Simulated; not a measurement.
## SmS: rattling a relaxed structure

The cell was reached from a generator's guess, though it ends in a space group that the Crystallography Open Database lists for this formula.

The calculation used DFT PBE, scalar-relativistic, plane waves, PAW, and for the lanthanide a 4f-in-core norm-conserving potential. Plane waves to 690 eV, a k mesh through Γ of 18×18×18 on the computed 2-atom cell and Gaussian smearing (0.10 eV); no spin polarisation.

The cell below (2 atoms, space group Fm-3m (No. 225)) is relaxed within its symmetry.

```cif
data_structure
_symmetry_space_group_name_H-M 'P 1'
_symmetry_Int_Tables_number 1
_cell_length_a 4.0003
_cell_length_b 4.0003
_cell_length_c 4.0003
_cell_angle_alpha 60.000
_cell_angle_beta 60.000
_cell_angle_gamma 60.000
_cell_volume 45.26
loop_
_atom_site_label
_atom_site_type_symbol
_atom_site_fract_x
_atom_site_fract_y
_atom_site_fract_z
_atom_site_occupancy
Sm1 Sm 0.50000 0.50000 0.50000 1
S1 S 0.00000 0.00000 0.00000 1
```

For the test a repeat of it with 4 atoms (edges 4.00, 4.00, 6.93 Å) was strained at random (σ = 1.5 % a component), the atoms were moved at random (σ = 0.05 Å), and all was relaxed again on a coarse 6×6×6 mesh (in the run’s order of axes) with 0.20 eV smearing, with no symmetry imposed.

An odd number of valence electrons (the lanthanide is held trivalent, its 4f shell in the core) allows no gap without spin; another valence of the lanthanide, a larger cell or a magnetic state could open one.

Problem. Does it come back?

Solution. It returns, within 1 meV/atom of the unmoved cell on that mesh and with the same symmetry when read at 0.1 Å (R-3m at 0.01 Å, so small strains and shifts remain). No instability shows in this cell; modes of other wave vectors, which need another repeat, aren't tested.

The lanthanide is trivalent by construction, without f bands, f moments or other valences.

Wall times, where recorded: PBE single point (4 atoms), 12 s; PBE cell relaxation (2 runs, 2 to 4 atoms), 1.9 to 6.2 min each. They ran on one thread of Arm Neoverse N1. Launch command: `dft run input.yaml --threads 1 --pin off --max-ram 2560MiB --backend cpu --events-out ev --progress --plain --runs-dir out`. Each time covers all that its run computed. The hosts were shared, and the program was a development build.
